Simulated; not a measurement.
# Si started on a N site in wurtzite BN, 96 atoms, charge −1

All numbers come from an electronic-structure code (PAW, plane waves, no spin–orbit coupling) at the single k point (¼, ¼, ¼) without its symmetry partners. The atoms were relaxed with PBEsol in a fixed cell; other functionals are single points on those atoms unless said otherwise. The valence top and gap of the host come from its small cell on a dense mesh, with the band extrema sought between the mesh points, lined up by the mean potential, PBEsol gap 4.96 eV, HSE06 gap 6.52 eV. The charge correction uses an assumed dielectric constant of 7.

Cell: a = 7.623 Å, b = 8.802 Å, c = 8.407 Å, α = 90.00°, β = 90.00°, γ = 90.00°.

Nearest atoms after relaxation, from the placed atom (for vacancies from the middle of the vacant sites): B at 1.79 Å, B at 1.79 Å, B at 1.79 Å, B at 1.80 Å, N at 2.59 Å, N at 2.59 Å, B at 2.62 Å, N at 2.62 Å.

Chemical potentials μ are those of reference phases of the elements at zero temperature by the same functional (the usual solids, diamond for C, grey Sn, and the molecules H2, N2, O2, F2, Cl2, Br2 and S8).

```
functional  E(defect) − E(host) − Σ nμ + q·E_VBM (eV)  monopole (eV)  alignment (eV)  formation energy at E_F = VBM (eV)  moment (μB)              wall time, shared host
    PBEsol                                      13.73           0.35            0.03                               14.11  0 (no spin)  4.4 s on NVIDIA GB200 (relaxation)
     HSE06                                      14.83           0.35            0.04                               15.22  0 (no spin)                10 s on NVIDIA GB200
```

HSE06 one-electron levels near the gap (the ten most localised at most), from the host's valence top, not corrected for the charge's images:

| level (eV) | spin | filling | atoms sharing it | element of the atom with most weight |
| --- | --- | --- | --- | --- |
| 1.78 | both | 2.00 | 7.3 | B |
| 2.04 | both | 2.00 | 8.0 | B |
| 2.26 | both | 2.00 | 8.2 | Si |

All elements are taken at their own reference at once; growth conditions shift these energies, within the limits that competing phases set.

One k point and a cell of this size can leave errors of several tenths of an eV in such numbers.
